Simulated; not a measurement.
Level of theory: DFT PBE, scalar-relativistic, plane waves, PAW. All cells share a 420 eV cutoff and Γ-centred k meshes spaced at most about 0.3 Å⁻¹ (about 0.25 or finer for metals, 2π included). No spin polarisation.

All energies are static (0 K, no zero-point motion).

Question: Which of these relaxed structures of Ga2Te3Pd is the lowest in energy?
A.

```cif
data_structure
_symmetry_space_group_name_H-M 'P-6m2'
_symmetry_Int_Tables_number 187
_cell_length_a 7.2043
_cell_length_b 7.2043
_cell_length_c 3.9199
_cell_angle_alpha 90.000
_cell_angle_beta 90.000
_cell_angle_gamma 120.000
_cell_volume 176.19
loop_
_atom_site_label
_atom_site_type_symbol
_atom_site_symmetry_multiplicity
_atom_site_Wyckoff_symbol
_atom_site_fract_x
_atom_site_fract_y
_atom_site_fract_z
_atom_site_occupancy
Ga1 Ga 1 e 0.66667 0.33333 0.00000 1
Ga2 Ga 1 d 0.33333 0.66667 0.50000 1
Te1 Te 3 j 0.15829 0.84171 0.00000 1
Pd1 Pd 1 b 0.00000 0.00000 0.50000 1
```

B.

```cif
data_structure
_symmetry_space_group_name_H-M 'P6/mmm'
_symmetry_Int_Tables_number 191
_cell_length_a 7.4285
_cell_length_b 7.4285
_cell_length_c 3.7764
_cell_angle_alpha 90.000
_cell_angle_beta 90.000
_cell_angle_gamma 120.000
_cell_volume 180.47
loop_
_atom_site_label
_atom_site_type_symbol
_atom_site_symmetry_multiplicity
_atom_site_Wyckoff_symbol
_atom_site_fract_x
_atom_site_fract_y
_atom_site_fract_z
_atom_site_occupancy
Ga1 Ga 2 c 0.33333 0.66667 0.00000 1
Te1 Te 3 g 0.50000 0.00000 0.50000 1
Pd1 Pd 1 a 0.00000 0.00000 0.00000 1
```

C.

```cif
data_structure
_symmetry_space_group_name_H-M 'R-3m:H'
_symmetry_Int_Tables_number 166
_cell_length_a 7.6681
_cell_length_b 7.6681
_cell_length_c 9.7528
_cell_angle_alpha 90.000
_cell_angle_beta 90.000
_cell_angle_gamma 120.000
_cell_volume 496.63
loop_
_atom_site_label
_atom_site_type_symbol
_atom_site_symmetry_multiplicity
_atom_site_Wyckoff_symbol
_atom_site_fract_x
_atom_site_fract_y
_atom_site_fract_z
_atom_site_occupancy
Ga1 Ga 6 c 0.33333 0.66667 0.30970 1
Te1 Te 9 d 0.83333 0.16667 0.16667 1
Pd1 Pd 3 a 0.00000 0.00000 0.00000 1
```

Answer: C. The next of these, A, lies 90 meV/atom higher. Forms: C R-3m; A P-6m2; B P6/mmm. Counting Te atoms around Ga and Pd (those within 1.25 times the shortest such distance or 1.15 times the sum of covalent radii, 1.27 where that leaves under three; the shortest distance is added where it exceeds 1.18 times the sum of covalent radii; a slash parts the counts of unlike sites): C has Ga 3, Pd 6; A has Ga 6/6 from 3.6 Å, Pd 6; B has Ga 6, Pd 12 from 4.2 Å. All come from invented guesses.

These runs have no spin–orbit coupling, which can matter for Te. Cells relaxed within their symmetry can be saddle points. Some structure types and database cells were kept out of the candidates from the start, so a known form may be missing.
